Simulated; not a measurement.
The elements of this relaxed trial crystal are hidden behind letters.

```
lattice vectors (Å)
   3.2542    0.0000    0.0000
  -1.6271    2.8183    0.0000
   0.0000    0.0000   10.5557
fractional positions
X 0.0000 0.0000 0.7489
Z 0.0000 0.0000 0.2506
Z 0.3333 0.6667 0.0187
Z 0.3333 0.6667 0.4829
Q 0.0000 0.0000 0.9649
Q 0.0000 0.0000 0.4319
Q 0.3333 0.6667 0.6624
Q 0.3333 0.6667 0.1997
```

Computed with DFT PBE, scalar-relativistic, plane waves, PAW. Plane waves to 420 eV, a 12×12×2 mesh through Γ for the 8-atom cell and 0.02 eV Gaussian smearing; no spin polarisation.

| Quantity | Value |
| --- | --- |
| Space group | P3m1 (No. 156) |
| Conventional cell | a = 3.254 Å, c = 10.556 Å |
| Volume per atom | 12.10 Å³ |
| Density | 5.35 g/cm³ |
| Formation energy | −1.273 eV/atom |
| Gap on the 12×12×2 mesh of the 8-atom cell | 2.72 eV |

Energies are uncorrected and count from the elements' standard states at the same level.

Question: X is a lanthanide, Z is a p-block element of period 3 and Q is a p-block element of period 2. Which elements are they?

Answer: X = Lu, Z = Al, Q = N, so the formula is LuAl3N4. Density times volume gives a mean mass of 5.35 × 12.10/1.6605 = 39.0 u per atom, and this set has 39.0 u. Lu has 3 N at 2.09 Å, 1 N at 2.28 Å, 6 Lu at 3.25 Å, 1 N at 3.35 Å and 6 Al at 3.38–3.41 Å; Al on its first site has 4 N at 1.91–1.95 Å; around N on its first site lie 3 Al at 1.96 Å and 1 Lu at 2.28 Å; 5 more sites not described. Other sets within the hints have nearly the same mass, so mass alone doesn't settle it; this one was computed.

Kohn–Sham gaps at this level usually fall short of measured ones. A structure relaxed within its symmetry needn't be a true minimum. Another cell of the same search, in Pmn2_1, lies 79 meV/atom lower, so this cell isn't the stable form at this level.

Timing: 3 of the runs behind this (PBE cell relaxation; inputs of 8 to 16 atoms) needed 26 s to 10 min of wall time each, on one thread of Intel Xeon at 2.5 GHz (Skylake/Cascade Lake). Launch command: `dft run input.yaml --threads 1 --pin off --max-ram 2560MiB --backend cpu --events-out ev --progress --plain --runs-dir out`. The hosts were shared, so the times are rough. The program was a development build.
